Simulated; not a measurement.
# B4C3: competing structures

Computed with DFT PBE, scalar-relativistic, plane waves, PAW. All cells share a 420 eV cutoff and Γ-centred k meshes spaced at most about 0.3 Å⁻¹ (about 0.25 or finer for metals, 2π included). No spin polarisation.

Energies over the elements count from the elements' standard structures at the same level, with no fitted energy shifts.

Temperature and zero-point effects are left out. The comparison covers the computed candidates alone. Kohn–Sham gaps at this level usually fall short of measured ones. The reference form of C is held partly by dispersion forces, which this level lacks.

Invented guesses were relaxed alike, and ends that match in structure were merged. ΔE counts from the first row. Coordination counts C atoms around B (those within 1.25 times the shortest such distance or 1.15 times the sum of covalent radii). The ends were matched against large subsets of the Crystallography Open Database and the Materials Project, so a missing match doesn't prove that a structure is unreported.

| # | reached from | type and space group | atoms | Å³/atom | coordination | ΔE (meV/atom) | gap on mesh (eV) | in databases |
| --- | --- | --- | --- | --- | --- | --- | --- | --- |
| 1 | 3-, 4-connected net | P6_3/m (No. 176) | 14 | 7.9 | B 3 | 0 | 0.69 | no match |
| 2 | 3-, 4-connected net | P-43m (No. 215) | 7 | 8.2 | B 3 | 177 | 0.00 | no match |
| 3 | 3-, 4-connected net, changed on relaxing | Fd-3m (No. 227) | 14 | 6.3 | B 4 | 374 | 0.93 | no match |
| 4 | 3-, 4-connected net | Pm-3n (No. 223) | 14 | 6.7 | B 3 | 901 | 0.00 | no match |

The lowest: Space group P6_3/m (No. 176), hexagonal, a = 6.827 Å, c = 2.733 Å. B on a site of symmetry -6 has 3 C at 1.61 Å; B on a site of symmetry m is surrounded by 3 C at 1.58–1.60 Å; C is surrounded by 4 B at 1.58–1.61 Å. Its energy over the elements is +0.132 eV/atom. A positive value: parting into the elements would lower its energy. An observed structure of this formula, if there is one, may be missing.

Space group P6_3/m (No. 176). a = 6.827 Å, b = 6.827 Å, c = 2.733 Å, α = 90.00°, β = 90.00°, γ = 120.00°
| atom | site | symmetry | x | y | z |
| --- | --- | --- | --- | --- | --- |
| B | 2c | -6.. | 0.6667 | 0.3333 | 0.7500 |
| B | 6h | m.. | 0.6751 | 0.9823 | 0.7500 |
| C | 6h | m.. | 0.8488 | 0.2496 | 0.7500 |

The second: Space group P-43m (No. 215), cubic, a = 3.853 Å. B has 3 C at 1.59 Å; C has 4 B at 1.59 Å. Counting C atoms around B, the first and the second both have B 3. Cells relaxed within their symmetry can be saddle points. Some types were kept out of the candidates beforehand, so the set may lack a known form.
